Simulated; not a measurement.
Two free-standing sheets computed with a PAW code: TiGe₂N₄ (MoSi2N4-type monolayer, relaxed with r2SCAN, a = 3.047 Å); WSi₂N₄ (MoSi2N4-type monolayer, relaxed with r2SCAN, a = 2.896 Å). These are one-electron levels of isolated sheets against the vacuum level; interface dipoles and quasiparticle corrections are left out. The cells were built from prototypes, so some may not be known phases; spin polarisation is off.

```csv
level,TiGe2N4 valence top (eV),TiGe2N4 conduction bottom (eV),WSi2N4 valence top (eV),WSi2N4 conduction bottom (eV)
PBE,-6.05,-5.24,-5.04,-2.92
r2SCAN,-6.37,-5.26,-5.17,-2.95
HSE06,-6.88,-5.03,-5.53,-2.83
PBE0,-7.25,-4.69,-5.88,-2.50
```

Task: Work out the band offsets of the pair with HSE06.

Result: Valence offset: -5.53 − (-6.88) = 1.35 eV, with WSi₂N₄ on top. Conduction offset: |-5.03 − (-2.83)| = 2.20 eV, with TiGe₂N₄ lower.

Task: Which type of alignment is that, and where do carriers collect?

Result: Type II: holes collect in WSi₂N₄ and electrons in TiGe₂N₄, across an interlayer gap of -5.03 − (-5.53) = 0.50 eV. The levels disagree: PBE type III, r2SCAN type III, HSE06 type II, PBE0 type II.

Task: What is the lattice mismatch?

Result: (2.896 − 3.047)/3.047 = -5.0 %, so a stack forms a moiré pattern or strains both layers.

Task: Do the edges of WSi₂N₄ straddle the water redox levels at pH 0, −4.44 and −5.67 eV?

Result: The conduction bottom, -2.83 eV, lies 1.61 eV above H⁺/H₂, and the valence top, -5.53 eV, 0.14 eV above O₂/H₂O: too close to call, since an edge lies within 0.15 eV of a redox level.

No spin-orbit coupling is included; it can move band edges with weight on the heavy atoms by tenths of an eV.

The meshes of the hybrids are coarse, so their gaps aren't converged to the digits shown.

For some runs the program warns that the potential is rough where the density is thin, which bears on empty states near the vacuum.

Wall-clock times with 7 atoms in the input: PBE band structure (2 runs), 5.7 to 7.3 s each; r2SCAN single point (2 runs), 11 s each; PBE relaxation (2 runs), 28 to 30 s each; r2SCAN relaxation (2 runs), 39 s each; HSE06 single point (2 runs), 58 s to 1.7 min each; PBE0 single point (2 runs), 58 s to 1.7 min each. They ran on 4 threads of Arm Neoverse V2. Launch command: `dft run input.yaml --threads 4 --pin off --max-ram 5529MiB --backend cpu --events-out ev --progress --plain --runs-dir out`. Each time covers all that its run computed. The hosts were shared, so the times are rough. The program was a development build.
